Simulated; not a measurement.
# YbSi (CsCl type): a single-point run

Wanted: a converged single-point run for YbSi (CsCl type), and a check of what comes out. The structure is shown as the input types it.

Program: an electronic-structure code. Level of theory: DFT PBE, scalar-relativistic, plane waves, PAW. These are calculated values, not measurements.

## (1) The system as given

The structure is cubic, space group Pm-3m (No. 221). Conventional cell: a = 6.606 Å, b = 6.606 Å, c = 6.606 Å, α = 90.00°, β = 90.00°, γ = 90.00°.

Structure file:

```
Yb Si
1.0
     6.60625    0.00000    0.00000
     0.00000    6.60625    0.00000
     0.00000    0.00000    6.60625
Yb Si
1 1
Direct
  0.00000 0.00000 0.00000
  0.50000 0.50000 0.50000
```

## (2) The run

The input, input.yaml:

```yaml
crystal:
  lattice:
    - [6.60625397, 0.0, 0.0]
    - [0.0, 6.60625397, 0.0]
    - [0.0, 0.0, 6.60625397]
  atoms:
    - { symbol: Yb, position: [0.0, 0.0, 0.0] }
    - { symbol: Si, position: [0.5, 0.5, 0.5] }
basis:
  ecutwfc: 420
  ecutrho_ratio: 4
kpoints:
  mp_grid: { grid: [10, 10, 10] }
hamiltonian:
  xc: pbe
scf:
  occupations: { method: gaussian, width: 0.05 }
  max_iter: 80
output:
  forces: true
  stress: true
```

Run with:

```console
dft run input.yaml --threads 2 --pin off --max-ram 2662MiB --backend cpu --events-out ev --progress --plain --runs-dir out
```

What happens when this is run?

The program finished normally. Convergence says nothing about whether the input makes sense.

Lengths in bohr were typed where ångström are read, so every distance is 1.89 times too long and the bonds are broken. The shortest distance in the input is 5.72 Å, between atoms 1 (Yb) and 2 (Si).

Fix: convert the lengths to the unit that the input reads.

Run times: of two timed runs behind this (inputs of 2 atoms), the shorter took 1.5 s of wall time and the longer 19 s, on 2 threads of Arm Neoverse V1. For example: PBE single point, 1.5 s. The hosts were shared with other jobs. The program was a development build.
